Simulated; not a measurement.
## Is this Al3GaN4 stable against decomposition?

Method: DFT PBE, scalar-relativistic, plane waves, PAW. All cells share a 420 eV cutoff and Γ-centred k meshes spaced at most about 0.3 Å⁻¹ (2π included). No spin polarisation.

Energies over the elements count from the elements' standard structures at the same level (N₂ as a molecule), with no fitted energy shifts.

All energies are static (0 K, no zero-point motion).

The competitors are the elements and 8 reference phases of this chemical system (from databases or known types: Al2GaN3, Al3Ga, Al3GaN4, AlGa3, AlGa3N4, AlGaN2, AlN, GaN), relaxed at the same level; other known phases may be missing.

The candidate was reached from: Al and Ga ordered on zinc blende sites.

Space group I-42m (No. 121). a = 4.439 Å, b = 4.439 Å, c = 8.875 Å, α = 90.00°, β = 90.00°, γ = 90.00°
```json
{"atom": "Al", "site": "4d", "symmetry": "-4..", "x": "0.0000", "y": "0.5000", "z": "0.2500"}
{"atom": "Al", "site": "2b", "symmetry": "-42m", "x": "0.5000", "y": "0.5000", "z": "0.0000"}
{"atom": "Ga", "site": "2a", "symmetry": "-42m", "x": "0.0000", "y": "0.0000", "z": "0.0000"}
{"atom": "N", "site": "8i", "symmetry": "..m", "x": "0.7569", "y": "0.2431", "z": "0.3720"}
```

Task: Where does it stand against these competitors?

Result: Not stable. Its formation energy is -1.120 eV/atom. The lowest competing mixture at this composition is this:

| phase | space group | source | share of atoms | ΔE_f (eV/atom) |
| --- | --- | --- | --- | --- |
| AlN | P6_3mc (No. 186) | COD | 0.7500 | -1.368 |
| GaN | P6_3mc (No. 186) | Materials Project | 0.2500 | -0.443 |

The mixture lies at -1.137 eV/atom, and the candidate lies 17 meV/atom above it (18 meV/atom from unrounded values). The candidate matches no cell in the subsets of the Crystallography Open Database and the Materials Project at hand. Such a margin is small enough for a metastable phase. Checks: no imaginary mode on a 2×2×2 q mesh.
